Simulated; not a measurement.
# Hf2S: from a guess to a relaxed structure

Theory: DFT PBE, scalar-relativistic, plane waves, PAW. Cutoff 420 eV, Gaussian smearing, Γ-centred meshes. Cell and atoms relax first on a coarse mesh and then on a finer one. In between, the cell is made exact in the group found at 0.06 Å. In metals the finer mesh still leaves noise of several meV/atom or more. The steps can't lower the symmetry of their start. No spin polarisation.

A trial structure of Hf2S was built thus: random cell by space group and Wyckoff sites (P4/mmm, No. 123). Its size is a rough estimate.

```
Hf S
1.0
     3.72491    0.00000    0.00000
     0.00000    3.72491    0.00000
     0.00000    0.00000    5.25705
Hf S
2 1
Direct
  0.50000 0.50000 0.00000
  0.50000 0.50000 0.50000
  0.00000 0.00000 0.50000
```

Energies over the elements count from the elements' standard structures at the same level, with no fitted energy shifts.

Q: Where does the relaxation end?

A: The symmetry stays P4/mmm (No. 123). The volume per atom shrinks by 0.8 %, from 24.3 to 24.1 Å³. The shortest distance goes from 2.63 Å (Hf–Hf) to 2.45 Å (Hf–S). The ratio c/a of the conventional cell changes by a factor of 1.23. The energy falls by about 0.30 eV/atom (the start's value is from the coarse mesh). Conventional cell: a = 3.469 Å, c = 6.012 Å. Hf on its first site is surrounded by 2 Hf at 3.01 Å, 4 Hf at 3.47 Å and 8 S at 3.88 Å; Hf on its second site has 4 S at 2.45 Å, 2 Hf at 3.01 Å and 4 Hf at 3.47 Å; S is surrounded by 4 Hf at 2.45 Å, 4 S at 3.47 Å and 8 Hf at 3.88 Å.

```yaml
crystal:
  lattice:
    - [3.46932, 0.00000, 0.00000]
    - [0.00000, 3.46932, 0.00000]
    - [0.00000, 0.00000, 6.01228]
  atoms:
    - { symbol: Hf, position: [0.50000, 0.50000, 0.00000] }
    - { symbol: Hf, position: [0.50000, 0.50000, 0.50000] }
    - { symbol: S, position: [0.00000, 0.00000, 0.50000] }
```

Q: How does it come out in energy, and is it a metal?

A: The energy over the elements is +0.16 eV/atom and the gap on the 14×14×8 mesh of the 3-atom cell is 0 eV (a metal).

The separate elements lie lower, so it is unstable against them.

The last run used Gaussian smearing of 0.10 eV. Spin–orbit coupling, which can matter for Hf, is left out. The reference form of S is held partly by dispersion forces, which this level lacks. Symmetry constrained the relaxation, so the result can be a saddle point. In all, the 3 runs took 62 s on 1 thread of Intel(R) Xeon(R) 6975P-C (Granite Rapids), with other jobs on the host.
